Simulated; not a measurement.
# One slab under several functionals: fcc Cu (100), 5 layers

All-electron LAPW, scalar-relativistic, no spin–orbit coupling; no spin polarisation. Each functional has its own bulk lattice constant and relaxed 1×1 slab, with 16 to 20 Å of vacuum and a dipole correction.

```csv
functional,area (Å²),γ (J/m²),Φ (eV),Δd12 (%)
LDA,6.19,2.02,4.88,-3.2
PBEsol,6.35,1.84,4.59,-3.2
PBE,6.59,?,?,-3.4
r²SCAN,6.40,1.76,4.46,-3.5
```

Task: Fill in "Φ (eV)" for the row "PBE".

Result: 4.47.

Task: What belongs in the row "PBE", column "γ (J/m²)"?

Result: 1.49.

Timing: 12 timed runs behind this needed 7.1 s to 3.2 min of wall time each (median 54 s), on 2 threads of various AMD EPYC, Arm Neoverse and Intel Xeon processors. Shared hosts; development build.
